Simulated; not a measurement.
## TiNiH2, a known structure type with other elements, at an estimated volume

```
CELL_PARAMETERS angstrom
4.68091 0.00000 0.00000
-0.57317 4.63467 0.00000
0.00000 0.00000 2.81869
ATOMIC_POSITIONS crystal
H 0.00000 0.00000 0.00000
Ti 0.27400 0.23100 0.50000
Ti 0.72600 0.76900 0.50000
H 0.50000 0.00000 0.00000
H 0.00000 0.50000 0.50000
H 0.50000 0.50000 0.00000
Ni 0.20000 0.73600 0.00000
Ni 0.80000 0.26400 0.00000
```

Level: PBE, no spin polarisation; 420 eV; 5×5×8 Γ-centred mesh; fermi-dirac occupations (width 0.1 eV); the program, fixed geometry.

Question: Metal or insulator?

Answer: It is a metal, with about 5.4 states/eV a cell as the mean within 0.25 eV of the Fermi level, mostly Ti d (63 %) and Ni d (28 %).

Question: Is the cell too large or too small?

Answer: The pressure is 2.5 GPa (compression positive), so with the atoms held at these fractions the cell would first expand; the forces are large, so a full relaxation may end otherwise. The principal stresses -1.2, -0.5, 9.3 GPa differ, so its shape would change too.

Question: Is it stable against the elements?

Answer: -0.29 eV an atom against the elements' usual phases (free molecules for gases, crystals otherwise, with no correction for O₂ or N₂), so it is bound against them; other compounds may still compete. Relaxing would lower it.

Question: Which element gives electrons and which takes them?

Answer: Bader charges in e: Ti +1.24, Ni -0.34, H -0.53 to -0.40. In the mean Ti gives up most and H takes most.

Question: Where is the largest force?

Answer: The largest is on Ni7 (and as large on other atoms): 1.36 eV/Å, components (0.47, -1.28, 0.00). It makes 158° with the line to a nearest neighbour, H1 at 1.64 Å, pointing away from it.

Question: Describe some of the short contacts.

Answer: H–Ni at 1.64 Å: least valence density 0.63 e/Å³ and ELF 0.29 there. Ti–H at 1.90 Å: least valence density 0.34 e/Å³ and ELF 0.16 there. These are pseudo-fields; inside the PAW spheres they differ from the all-electron ones.

Origin: a known structure type with other elements, at an estimated volume, so it need not be a known compound. Caveats: no spin polarisation, so a magnetic state may lie lower.

Time and hardware: the run behind this (8 atoms in its input) took 1.9 min of wall time on one thread (processor not recorded). The program was a development build.
